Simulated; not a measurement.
## Relaxing TiH2 in the fluorite type

First guess:

```xyz
3
Lattice="0.0000 2.5553 2.5553 2.5553 0.0000 2.5553 2.5553 2.5553 0.0000" Properties=species:S:1:pos:R:3 pbc="T T T"
Ti    0.0000    0.0000    0.0000
H     1.2777    1.2777    1.2777
H     3.8330    3.8330    3.8330
```

These are results of an electronic-structure code, DFT, PBE, PAW with the program's default frozen-core files, scalar-relativistic, not measurements.

Cell and atoms relax within the symmetry of the start on a 12×12×12 k mesh with 0.08 eV Fermi–Dirac smearing.

The start is built from a prototype, known or not as a phase of this compound; the cutoff is 420 eV.

Question: What is the pressure of the first guess?

Answer: -25.6 GPa.

Question: What does it relax to?

Answer: a = 4.424 Å, b = 4.424 Å, c = 4.424 Å, α = 90.00°, β = 90.00°, γ = 90.00° (conventional cell), 7.21 Å³ per atom:
```
CELL_PARAMETERS angstrom
0.00000 2.21191 2.21191
2.21191 0.00000 2.21191
2.21191 2.21191 0.00000
ATOMIC_POSITIONS crystal
Ti 0.00000 0.00000 0.00000
H 0.25000 0.25000 0.25000
H 0.75000 0.75000 0.75000
```

Question: How much energy does the relaxation release?

Answer: 447 meV/atom.

Run time: the run behind this (3 atoms in its input) took 14 s on one thread of Arm Neoverse V1, with a peak memory of 0.32 GiB. Launch command: `dft run input.yaml --threads 1 --pin off --max-ram 3072MiB --backend cpu --events-out ev --progress --plain --runs-dir out`. The host was shared, so the time is rough. The program was a development build.
